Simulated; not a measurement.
What a trial cell of Al3NiW relaxes into

Method: DFT PBE, scalar-relativistic, plane waves, PAW. Cutoff 420 eV, Gaussian smearing, Γ-centred meshes. Cell and atoms relax first on a coarse mesh and then on a finer one. In between, the cell is made exact in the group found at 0.06 Å. In metals the finer mesh still leaves noise of several meV/atom or more. The steps can't lower the symmetry of their start. Collinear spin, starting moments Ni 2.0 μB; they died out on the coarse mesh, so the last step has no spin.

Recipe of this trial structure of Al3NiW: random cell by space group and Wyckoff sites (P6/mmm, No. 191). The dimensions are guesses.

Space group P6/mmm (No. 191). a = 4.470 Å, b = 4.470 Å, c = 4.817 Å, α = 90.00°, β = 90.00°, γ = 120.00°
```
atom  site  symmetry       x       y       z
  Al    3g       mmm  0.5000  0.0000  0.5000
  Ni    1a     6/mmm  0.0000  0.0000  0.0000
   W    1b     6/mmm  0.0000  0.0000  0.5000
```

Energies over the elements count from the elements' standard structures at the same level, with no fitted energy shifts.

Task: Which structure results?

Result: The symmetry stays P6/mmm (No. 191). The volume per atom grows by 33.8 %, from 16.7 to 22.3 Å³. The shortest distance goes from 2.24 Å (Al–W and Al–Al) to 2.28 Å (Ni–W). The ratio c/a of the conventional cell changes by a factor of 0.80. The energy falls by about 1.6 eV/atom (the start's value is from the coarse mesh). Conventional cell: a = 5.313 Å, c = 4.564 Å. Al has 2 W at 2.66 Å and 4 Al at 2.66 Å; Ni has 2 W at 2.28 Å; W has 2 Ni at 2.28 Å and 6 Al at 2.66 Å.

```yaml
crystal:
  lattice:
    - [5.31273, 0.00000, 0.00000]
    - [-2.65636, 4.60096, 0.00000]
    - [0.00000, 0.00000, 4.56404]
  atoms:
    - { symbol: Al, position: [0.50000, 0.00000, 0.50000] }
    - { symbol: Al, position: [0.00000, 0.50000, 0.50000] }
    - { symbol: Al, position: [0.50000, 0.50000, 0.50000] }
    - { symbol: Ni, position: [0.00000, 0.00000, 0.00000] }
    - { symbol: W, position: [0.00000, 0.00000, 0.50000] }
```

Task: How does it come out in energy, and is it a metal?

Result: The energy over the elements is +0.68 eV/atom. The gap on the 12×12×8 mesh of the 5-atom cell is 0 eV (a metal).

It can't be a ground state, since the elements alone are lower.

The last run used Gaussian smearing of 0.10 eV. Spin–orbit coupling, which can matter for W, is left out. Trial moments died out on the coarse mesh, so the last step has no spin; another magnetic start might hold. Symmetry constrained the relaxation, so the result can be a saddle point. Another cell of Al3NiW relaxed alike, in Pm-3m, lies 73 meV/atom lower, so this cell isn't the stable form at this level.

Wall times with 5 atoms in the input, where recorded: PBE single point, 29 s; PBE cell relaxation (3 runs), 50 s to 2.6 min each. They ran on one thread of Arm Neoverse N1. Launch command: `dft run input.yaml --threads 1 --pin off --max-ram 2560MiB --backend cpu --events-out ev --progress --plain --runs-dir out`. The times give a sense of scale, and aren't a controlled comparison. The hosts were shared, so the times are rough. The program was a development build.
